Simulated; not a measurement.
# Relaxation: HfH2

The command:

```bash
dft run input.yaml --threads 1 --pin off --max-ram 2560MiB --backend cpu --events-out ev --progress --plain --runs-dir out
```

Input:

```yaml
crystal:
  lattice:
    - [-1.823126, 1.823126, 2.305399]
    - [1.823126, -1.823126, 2.305399]
    - [1.823126, 1.823126, -2.305399]
  atoms:
    - { symbol: Hf, position: [0.0, 0.0, 0.0] }
    - { symbol: H, position: [0.75, 0.25, 0.5] }
    - { symbol: H, position: [0.25, 0.75, 0.5] }
  symmetry: { tolerance: 0.0003 }
kpoints:
  mp_grid: { grid: [7, 7, 7], shift: [0, 0, 0] }
magnetization:
  spin_polarized: false
scf:
  occupations: { method: cold, width: 0.1334 }
  max_iter: 100
hamiltonian:
  pseudopotentials: { kind: paw }
  xc: pbe
basis:
  ecutwfc: 420
  ecutrho_ratio: 1
output:
  forces: true
  stress: true
  eigenvalues: true
relax:
  max_steps: 40
  cell: {}
```

Origin of the cell: a known structure type with other elements, at an estimated volume, so it need not be a known compound.

Output (shortened):

```
SCF iter   1: F=—  HF=-15754.299470 eV  Δρ=2.92e-3  dr2=1.02e-3
SCF iter   2: F=—  HF=-15754.300139 eV  S|Δr|=    0.00e0  Δρ=1.77e-3  dr2=4.44e-4
SCF iter   3: F=—  HF=-15754.300383 eV  S|Δr|=    0.00e0  Δρ=2.62e-4  dr2=2.20e-5
SCF iter   4: F=—  HF=-15754.300400 eV  S|Δr|=    0.00e0  Δρ=1.05e-4  dr2=3.78e-6
SCF iter   5: F=—  HF=-15754.300398 eV  S|Δr|=    0.00e0  Δρ=4.26e-5  dr2=3.77e-7
SCF iter   6: F=-15754.300398 eV  HF=-15754.300398 eV  S|Δr|=    0.00e0  Δρ=1.74e-5  dr2=7.14e-8
relax step   1: F+E_penalty+E_count = -15754.300398 eV  Δ(F+E_penalty+E_count) = +0.000e0 eV  max|allowed force component| = 0.0 eV/Å  Δτ_max = 0.0000 Å  P = -15.078 GPa  Ω = 30.651 Å³  (6 SC […]
relax step   2: F+E_penalty+E_count = -15754.530638 eV  Δ(F+E_penalty+E_count) = -2.302e-1 eV  max|allowed force component| = 1.446e-19 eV/Å  Δτ_max = 0.0000 Å  P = +0.146 GPa  Ω = 26.394 Å³ […]
relax step   3: F+E_penalty+E_count = -15754.531296 eV  Δ(F+E_penalty+E_count) = -6.579e-4 eV  max|allowed force component| = 2.891e-19 eV/Å  Δτ_max = 0.0000 Å  P = -0.034 GPa  Ω = 26.406 Å³ […]
[… 35 lines left out …]
relax step  39: F+E_penalty+E_count = -15754.611609 eV  Δ(F+E_penalty+E_count) = -1.239e-5 eV  max|allowed force component| = 1.807e-19 eV/Å  Δτ_max = 0.0000 Å  P = -0.012 GPa  Ω = 26.854 Å³ […]
relax step  40: F+E_penalty+E_count = -15754.541191 eV  Δ(F+E_penalty+E_count) = +7.042e-2 eV  max|allowed force component| = 1.807e-19 eV/Å  Δτ_max = 0.0000 Å  P = -1.336 GPa  Ω = 26.854 Å³  stress off target by 2.88e0 GPa […]
Error: variable-cell relaxation did not converge after 40 `relax_step` rows, as none of its last 6 fresh-basis SCF(s) at a relaxed cell met both thresholds with a finite energy. The last miss […]
SCF 40 converged in 9 iterations: F = -15754.541191 eV  dr2 = 2.64e-12
basis re-selected at this cell: Δ(F+E_penalty+E_count) = +7.042e-2 eV, ΔP = -1.324 GPa vs the last step (what re-selecting the basis moved, of the pressure what is left beyond the Pulay corre […]
Step failed. What follows is not a result of the run: it is the report of the last solve that finished, which converged after 9 SCF iterations.
Free energy (F): -15754.541191 eV
Harris-Foulkes:  -15754.541191 eV  (|F-HF|=7.28e-12)
Internal energy: -15754.542869 eV  (E = F + TS)
E sigma→0 (E₀):  -15754.541750 eV
Entropy (-TS):   0.001678 eV (0.559 meV/atom)
[… 17 lines left out …]
  atom   1  Hf    -0.000000    -0.000000     0.000000
  atom   2  H      0.000000     0.000000     0.000000
  atom   3  H      0.000000    -0.000000     0.000000
  max |Σ_I F_I| component: 1.08e-19 eV/Å
--- Stress (GPa, compression-positive) ---
       -0.562305       0.000000       0.000000
        0.000000      -0.562305      -0.000000
        0.000000       0.000000      -2.883817
  P = ⅓ Tr σ = -1.3361 GPa (-13.361 kbar)
End of that report.
this run last wrote the structure of step 40 to <dir>
```

Q: What is wrong with this input?

A: It holds a density cutoff below four times the waves': `basis.ecutrho_ratio` typed as 1. The calculation stopped without meeting its thresholds.

It ran for 110 s on 1 thread of Intel(R) Xeon(R) 6975P-C (Granite Rapids) (shared host), peak memory 0.37 GiB, from the program's own first density.
